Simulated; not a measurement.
**From the elastic tensor of NiMoIrPdW to moduli and sound speeds**

Level of theory: DFT PBE, scalar-relativistic, plane waves, PAW. Settings: 420 eV plane-wave cutoff, Γ-centred 16×16×16 mesh, Gaussian smearing of 0.10 eV. No spin polarisation.

Space group I4mm (No. 107), tetragonal, a = 2.740 Å, c = 19.433 Å. Around Ni lie 4 Mo at 2.60 Å, 4 Pd at 2.67 Å and 4 Ni at 2.74 Å; around Mo lie 4 Ni at 2.60 Å, 4 Mo at 2.74 Å and 4 W at 2.94 Å; around Pd lie 4 Ni at 2.67 Å, 4 Pd at 2.74 Å and 4 Ir at 2.83 Å; Ir is surrounded by 4 W at 2.69 Å, 4 Ir at 2.74 Å and 4 Pd at 2.83 Å; W is surrounded by 4 Ir at 2.69 Å, 4 W at 2.74 Å and 4 Mo at 2.94 Å.

The structure comes from a generated guess, relaxed at this level; another structure or a mixture of phases may lie lower. In a metal, frequencies and elastic constants depend on the k mesh and the smearing, soft modes and shear constants most. Spin–orbit coupling is left out, which matters for heavy elements.

Relaxed-ion constants (GPa, on the Cartesian axes of the calculation):
C11 = 425.6, C12 = 116.9, C13 = 180.1, C22 = 425.6, C23 = 180.1, C33 = 321.9, C44 = 100.0, C55 = 100.0, C66 = 44.1 GPa; the others vanish.

Density 14.502 g/cm³; 5 atoms in 72.95 Å³.

With S = C⁻¹: B_V = (C11+C22+C33+2(C12+C13+C23))/9, G_V = (C11+C22+C33−C12−C13−C23+3(C44+C55+C66))/15, 1/B_R = S11+S22+S33+2(S12+S13+S23), 15/G_R = 4(S11+S22+S33−S12−S13−S23)+3(S44+S55+S66); Hill is their mean. Then v_l = √((B+4G/3)/ρ), v_t = √(G/ρ), v_m = [(2/v_t³+1/v_l³)/3]^(−1/3) and Θ = (ħ/k_B)·v_m·(6π²n/V)^(1/3) for n atoms in the volume V; E = 9BG/(3B+G), ν = (3B−2G)/(2(3B+G)) and A^U = 5G_V/G_R + B_V/B_R − 6.

```
Bulk modulus, Voigt / Reuss / Hill          : 236.4 / 235.6 / 236.0 GPa
Shear modulus, Voigt / Reuss / Hill         : 95.2 / 80.5 / 87.9 GPa
Young's modulus                             : 235 GPa
Poisson ratio                               : 0.334
Pugh ratio B/G                              : 2.69 (over 1.75, the rule of thumb for ductile)
Universal anisotropy index                  : 0.91
Longitudinal and transverse sound speeds    : 4935 and 2462 m/s
Debye temperature from the mean sound speed : 336 K
```

The PBE elastic-constant run behind this (5 atoms in its input) needed 51 min on 5 threads of Arm Neoverse V2, with a peak memory of 3.2 GiB. Launch command: `dft run input.yaml --threads 5 --pin off --max-ram 17920MiB --backend cpu --events-out ev --progress --plain --runs-dir out`. The host was shared with other jobs. The program was a development build.
